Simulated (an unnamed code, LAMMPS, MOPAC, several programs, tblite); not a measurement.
Energy against volume for Cd₂TeSe as one 4-atom ordering (R3m) on the zincblende lattice, at fixed shape and fractional coordinates, computed by several methods (PBE and r2SCAN, where shown, with plane waves in the unnamed code); the cell shown is that of r2SCAN. With free coordinates or axes held, a curve is too stiff, and on another method's shape its minimum isn't the method's own volume. It is trigonal, R3m (No. 160); conventional cell a = 4.491 Å, c = 21.990 Å, 32.00 Å³ an atom. Around Se lie 4 Cd at 2.65–2.71 Å; around Te lie 4 Cd at 2.80–2.84 Å; around Cd lie 3 Se at 2.71 Å and 1 Te at 2.84 Å; around Cd lie 1 Se at 2.65 Å and 3 Te at 2.80 Å. The structure was generated, not taken from experiment, and needn't be the ground state; spin polarisation is off. Energies count from each curve's lowest point; fits are third-order Birch-Murnaghan.

```cif
data_structure
_symmetry_space_group_name_H-M 'R3m:H'
_symmetry_Int_Tables_number 160
_cell_length_a 4.4906
_cell_length_b 4.4906
_cell_length_c 21.9902
_cell_angle_alpha 90.000
_cell_angle_beta 90.000
_cell_angle_gamma 120.000
_cell_volume 384.04
loop_
_atom_site_label
_atom_site_type_symbol
_atom_site_symmetry_multiplicity
_atom_site_Wyckoff_symbol
_atom_site_fract_x
_atom_site_fract_y
_atom_site_fract_z
_atom_site_occupancy
Se1 Se 3 a 0.00000 0.00000 0.00093 1
Te1 Te 3 a 0.33333 0.66667 0.16560 1
Cd1 Cd 3 a 0.33333 0.66667 0.03654 1
Cd2 Cd 3 a 0.66667 0.33333 0.21360 1
```

Question: PM7 (MOPAC), on the shape of the cell shown, as a cluster of 108 atoms at the zone centre, gives
```
V (Å³/atom)  E (meV/atom)
     28.163        167.07
     30.083         22.66
     32.003          0.00
     33.923         61.74
     35.844        179.94
```
What equilibrium volume and bulk modulus follow?

Answer: V₀ = 31.46 Å³ an atom and B₀ = 126 GPa.

light PBE (260 eV and a coarse mesh), on the shape of the cell shown:
```csv
V (Å³/atom),E (meV/atom)
29.443,81.37
30.723,30.81
32.003,4.42
33.283,0.00
34.563,19.19
35.844,33.14
```
The points scatter about the fit by more than 0.3 meV an atom, since at so low a cutoff the number of plane waves jumps with the volume, so no fit is quoted.

GFN1-xTB (tblite), on the shape of the cell shown, as a cluster of 108 atoms at the zone centre:
```
V (Å³/atom)  E (meV/atom)
     28.163        135.86
     30.083         46.57
     32.003          5.90
     33.923          0.00
     35.844         19.50
```
This method gives a far smaller gap than DFT in a full basis, or none.
V₀ = 33.33 Å³ an atom and B₀ = 40 GPa.

Question: PBE, on the shape of its own relaxed cell, gives

| V (Å³/atom) | E (meV/atom) |
| --- | --- |
| 30.961 | 16.22 |
| 31.949 | 3.78 |
| 32.937 | 0.00 |
| 33.925 | 3.54 |
| 34.913 | 13.23 |

What equilibrium volume and bulk modulus follow?

Answer: V₀ = 32.93 Å³ an atom and B₀ = 39 GPa.

Question: CdTeZnSeHgS0.sw (LAMMPS), on the shape of its own relaxed cell, gives
```
V (Å³/atom)  E (meV/atom)
     28.887         17.57
     29.809          4.24
     30.730          0.00
     31.652          3.96
     32.574         15.24
```
What equilibrium volume and bulk modulus follow?

Answer: V₀ = 30.73 Å³ an atom and B₀ = 47 GPa.

Spin-orbit coupling is left out, which matters wherever the heavy atoms make up the band edges.

Wall times, where recorded: PBE single point in the unnamed code (11 runs, 4 atoms), 1.8 to 10 s each on 2 threads. They ran on Arm Neoverse V1. Each time covers all that its run computed. The hosts were shared, so the times are rough. The unnamed code was a development build.
